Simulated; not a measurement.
Cu Kα1 powder pattern (kinematic, no thermal factors).
```
2θ (°)  relative intensity
 19.29                   4
 27.41                   1
 39.12                   1
 39.15                  71
 43.97                 100
 56.54                   1
 56.56                  23
 70.86                   6
 74.29                  39
 84.06                  14
 84.14                   7
```

The pattern is computed from a structure relaxed with the program, DFT PBE, scalar-relativistic, plane waves, PAW. No spin polarisation. Its elements are F, Si.

Q: Give the structure.

A: Si3F.
Space group P4/mmm (No. 123). a = 4.598 Å, b = 4.598 Å, c = 2.658 Å, α = 90.00°, β = 90.00°, γ = 90.00°
```csv
atom,site,symmetry,x,y,z
Si,2f,mmm.,0.0000,0.5000,0.0000
Si,1b,4/mmm,0.0000,0.0000,0.5000
F,1d,4/mmm,0.5000,0.5000,0.5000
```

A pattern alone doesn't exclude other cells with like lines; this is the one computed.

Another cell of Si3F relaxed alike, in Fm-3m, lies 176 meV/atom lower, so this cell isn't the stable form at this level.

The structure comes from a generated guess; another structure or a mixture of phases may lie lower.

Wall time of the runs with 4 atoms in the input, where recorded: PBE cell relaxation (2 runs), 18 to 31 s each; PBE single point, 48 s. They ran on one thread of Arm Neoverse V1. Each time covers all that its run computed. The hosts were shared, so the times are rough. The program was a development build.
